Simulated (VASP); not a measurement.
Here is a VASP 6.6.1 calculation.

Contents of INCAR:

```
SYSTEM = C5O
ALGO = Normal ; EDIFF = 1E-7
EDIFFG = -0.01 ; ENCUT = 450
GGA = PE ; IBRION = 2
ISIF = 2 ; ISMEAR = -1
LASPH = .TRUE. ; LCHARG = .FALSE.
LREAL = .FALSE. ; LWAVE = .FALSE.
NELM = 100 ; NSW = 40
PREC = Accurate ; SIGMA = 0.05
```

File KPOINTS:

```
k-points
0
G
  8 8 1
  0 0 0
```

POSCAR

```
C5O
1.0
    2.5222498885      0.0000000000      0.0000000000
    0.0000000000      2.5222498885      0.0000000000
    0.0000000000      0.0000000000     21.5257500000
C O
10 2
Direct
    0.0000000000      0.0000000000      0.6864220759
    0.5000000000      0.0000000000      0.6449949479
    0.5000000000      0.5000000000      0.6035678199
    0.0000000000      0.5000000000      0.5621406920
    0.0000000000      0.0000000000      0.5207135640
    0.5000000000      0.0000000000      0.4792864360
    0.5000000000      0.5000000000      0.4378593080
    0.0000000000      0.5000000000      0.3964321801
    0.0000000000      0.0000000000      0.3550050521
    0.5000000000      0.0000000000      0.3135779241
    0.0000000000      0.5000000000      0.7212640675
    0.5000000000      0.5000000000      0.2787359325
```

Potentials or basis: VASP PAW PBE potentials, release 64 (C, O).

Command:

```console
$ cat potpaw_PBE.64/C/POTCAR potpaw_PBE.64/O/POTCAR > POTCAR
$ mpirun -np 1 vasp_std > vasp.out
```

Estimate the energy gained by relaxing.

10.2 meV/atom.

Estimate the band gap on the k mesh.

1.69 eV, direct.

Forces in eV/Å, atoms in the order of the input:
```
C    0.000  0.000 -0.001
C    0.000  0.000 -0.003
C    0.000  0.000  0.002
C    0.000  0.000  0.001
C    0.000  0.000  0.002
C    0.000  0.000 -0.002
C    0.000  0.000 -0.001
C    0.000  0.000 -0.002
C    0.000  0.000  0.003
C    0.000  0.000  0.001
O    0.000  0.000  0.002
O    0.000  0.000 -0.002
```

 A hybrid or GW would open this gap; PBE tends to underestimate it.

The PBE relaxation behind this (12 atoms in its input) took 21 min (wall time) on one MPI rank of Intel Xeon Platinum 8559C (Emerald Rapids). The host was shared with other jobs, which can slow a run.
